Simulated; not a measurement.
All numbers below come from DFT PBE, scalar-relativistic, plane waves, PAW. All cells share a 420 eV cutoff and Γ-centred k meshes spaced about 0.3 Å⁻¹ or finer (0.25 for metals, 2π included). No spin polarisation.

These are static total energies at zero pressure.

Two forms of Ca₂Si₃N₃ were relaxed alike.

A.

```
Ca Si N
1.0
     3.50962    2.02628    2.81493
    -3.50962    2.02628    2.81493
     0.00000   -4.05256    2.81493
Ca Si N
2 3 3
Direct
  0.81985 0.81985 0.81985
  0.18015 0.18015 0.18015
  0.30674 0.50000 0.69326
  0.69326 0.30674 0.50000
  0.50000 0.69326 0.30674
  0.69260 0.00000 0.30740
  0.30740 0.69260 0.00000
  0.00000 0.30740 0.69260
```

B.

```
Ca Si N
1.0
     0.00000    3.63489    5.37471
     3.41471    0.00000    5.37471
     3.41471    3.63489    0.00000
Ca Si N
2 3 3
Direct
  0.85866 0.29427 0.70573
  0.29427 0.85866 0.14134
  0.99451 0.57121 0.00549
  0.57121 0.99451 0.42879
  0.38853 0.38853 0.61147
  0.86505 0.39025 0.13495
  0.39025 0.86505 0.60975
  0.86728 0.86728 0.13272
```

Task: Which form is favoured at zero pressure, and by what margin per atom?

Result: A is lower, by 115 meV/atom. A has space group R32 (No. 155), 15.0 Å³/atom and no gap on its mesh; B has space group Fmm2 (No. 42), 16.7 Å³/atom and no gap. The shortest distance is 1.78 Å (Si–N) in A and 1.68 Å (Si–N) in B. A and B both hold Si–Si units of three or more atoms. The denser one is the lower, and pressure would at first widen the difference. In A, around Ca lie 6 N at 2.64–2.76 Å, 6 Si at 2.96–3.02 Å and 1 Ca at 3.04 Å; Si is surrounded by 2 N at 1.78 Å, 2 Si at 2.35 Å and 4 Ca at 2.96–3.02 Å; N has 2 Si at 1.78 Å and 4 Ca at 2.64–2.76 Å. In B, Ca has 2 N at 2.45 Å, 3 N at 2.67–2.75 Å and 1 Si at 2.88 Å; Si on a site of symmetry m is surrounded by 2 N at 1.68–1.71 Å and 1 Si at 2.27 Å; N on a site of symmetry m is surrounded by 1 Si at 1.68 Å, 2 Ca at 2.45 Å and 2 Ca at 2.67 Å; 2 more sites not described. Both come from trial cells of a structure search.

In R32, Fmm2 an odd number of electrons in the primitive cell allows no gap without spin; a larger cell or a magnetic state could open one. Trial moments fell under 0.15 μB along the way in R32 and Fmm2; another start might hold them. With atoms moved at random, A came back. B had no clear such test and can be a saddle point.

Wall-clock times, where recorded: PBE single point (4 runs, 8 atoms), 16 to 95 s each on one thread; PBE cell relaxation (2 runs, 8 atoms), 87 s to 4.6 min each on one thread; PBE phonon run, 9.9 min on 3 threads. They ran on Arm Neoverse V1. Launch command of the longest: `dft run input.yaml --threads 3 --pin off --max-ram 7680MiB --backend cpu --events-out ev --progress --plain --runs-dir out`. This isn't a like-for-like benchmark. The hosts were shared, and the program was a development build.
